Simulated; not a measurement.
# One slab under several functionals: fcc Rh (111), 5 layers

All-electron LAPW, scalar-relativistic, no spin–orbit coupling; no spin polarisation. Each functional has its own bulk lattice constant and relaxed 1×1 slab, with 16 to 20 Å of vacuum and a dipole correction.

```csv
functional,area (Å²),γ (J/m²),Φ (eV),Δd12 (%)
LDA,6.10,2.64,5.57,-1.9
PBEsol,6.19,2.45,5.31,-1.9
r²SCAN,6.26,?,?,-1.9
```

Problem. Fill in "γ (J/m²)" for the row "r²SCAN".

Solution. 2.27.

Problem. Fill in "Φ (eV)" for the row "r²SCAN".

Solution. 5.16.

Run times: 9 timed runs behind this took 22 s to 4.4 min of wall time each (median 72 s), on 2 threads of various AMD EPYC and Intel Xeon processors. Shared hosts; development build.
